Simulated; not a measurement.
Method: r²SCAN, scalar-relativistic; no spin polarisation; PAW, 500 eV, 10×10×10 k-mesh, Gaussian smearing of 0.05 eV; PAW files: the program's generated set soft_2.

The calculation on XSi, where X is one element, gave:

```yaml
Space_group: Pm-3m (No. 221)
Conventional_cell: a = 3.811 Å, b = 3.811 Å, c = 3.811 Å, α = 90.00°, β = 90.00°, γ = 90.00°
Volume: 27.68 Å³/atom
Band_gap: zero (metallic)
Density_of_states_at_the_Fermi_level: 0.52 states/(eV·atom)
Bader_charges: X 1.33; Si -1.33 e
Formation_energy_from_the_elements_0_K_uncorrected: -0.15 eV/atom
```

Sites: X on 1a, Si on 1b.

Problem. Which element is X?
A. Zr
B. Sr
C. Y
D. Rb

Solution. B. X is Sr, so the compound is SrSi.

This is a trial structure; measured cells of the compound in the Crystallography Open Database are in space group Cmcm.

Timing: 6 of the runs behind this (r2SCAN single point; inputs of 2 atoms) needed 6.1 to 28 s of wall time each (median 7.2 s), on 2 threads of Arm Neoverse N1. The hosts were shared, so the times are rough. The program was a development build.
